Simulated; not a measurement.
## HfB2N4: competing structures

Computed with DFT PBE, scalar-relativistic, plane waves, PAW. All cells share a 420 eV cutoff and Γ-centred k meshes spaced at most about 0.3 Å⁻¹ (about 0.25 or finer for metals, 2π included). No spin polarisation.

Energies over the elements count from the elements' standard structures at the same level (N₂ as a molecule), with no fitted energy shifts.

Temperature and zero-point effects are left out. Larger cells and other orderings weren't all tried, so the list isn't exhaustive. Spin–orbit coupling, which can matter for Hf, is left out. Kohn–Sham gaps at this level usually fall short of measured ones.

Invented guesses were relaxed alike, and ends that match in structure were merged. ΔE counts from the first row. Coordination counts N atoms around B and Hf (those within 1.25 times the shortest such distance or 1.15 times the sum of covalent radii, 1.27 where that leaves under three; a plus sign parts nearer from farther groups). The ends were matched against large subsets of the Crystallography Open Database and the Materials Project, so a missing match doesn't prove that a structure is unreported.

| # | reached from | type and space group | atoms | Å³/atom | coordination | ΔE (meV/atom) | gap on mesh (eV) | in databases |
| --- | --- | --- | --- | --- | --- | --- | --- | --- |
| 1 | SrAs2S4 type (P1) | P1 (No. 1) | 7 | 10.8 | Hf 6, B 3 | 0 | 2.70 | no match |
| 2 | MnGa2S4 type (Pm), changed on relaxing | Amm2 (No. 38) | 7 | 8.4 | Hf 6+2, B 2+2 | 131 | 1.16 | no match |
| 3 | Al2HgTe4 type (I-4) | I-4 (No. 82) | 7 | 9.0 | Hf 4+4, B 4 | 318 | 0.00 | no match |

The lowest: Space group P1 (No. 1), triclinic, a = 3.720 Å, b = 4.479 Å, c = 5.246 Å, α = 69.8°, β = 79.5°, γ = 67.2°. Around Hf lie 6 N at 2.10–2.36 Å and 1 B at 2.71 Å; B on its first site is surrounded by 3 N at 1.44–1.51 Å, 2 B at 2.51–2.57 Å, 1 N at 2.67 Å and 1 Hf at 2.71 Å; B on its second site has 3 N at 1.43–1.52 Å; N on its first site is surrounded by 1 N at 1.50 Å, 1 B at 1.52 Å and 2 Hf at 2.14–2.20 Å; N on its second site is surrounded by 1 N at 1.50 Å, 1 B at 1.51 Å and 2 Hf at 2.27–2.36 Å; 2 more sites not described. Its energy over the elements is −0.839 eV/atom. Whether it is stable depends on the other phases of the system, which aren't compared here. An observed structure of this formula, if there is one, may be missing.

```
Hf B N
1.0
     3.71974    0.00000    0.00000
     1.73581    4.12911    0.00000
     0.95804    1.56064    4.91623
Hf B N
1 2 4
Direct
  0.30728 0.38849 0.79515
  0.50575 0.07562 0.40468
  0.57158 0.65925 0.16235
  0.67605 0.60251 0.88557
  0.39476 0.89165 0.69119
  0.54159 0.38681 0.39890
  0.50299 0.99567 0.16215
```

The second: Space group Amm2 (No. 38), orthorhombic, a = 2.945 Å, b = 8.691 Å, c = 4.570 Å. Hf is surrounded by 6 N at 2.14–2.17 Å, 2 N at 2.68 Å and 2 Hf at 2.95 Å; B is surrounded by 2 N at 1.51–1.54 Å and 2 N at 1.73 Å; N on its first site has 1 N at 1.53 Å, 2 B at 1.73 Å, 1 Hf at 2.14 Å, 4 N at 2.57–2.60 Å and 1 Hf at 2.68 Å; N on its second site has 2 B at 1.51–1.54 Å and 2 Hf at 2.17 Å. Counting N atoms around B and Hf, the first has Hf 6, B 3 and the second has Hf 6+2, B 2+2. The first and the second both hold N–N pairs. Cells relaxed within their symmetry can be saddle points. Some candidate types were left out of the draw beforehand, so a known form may be missing.
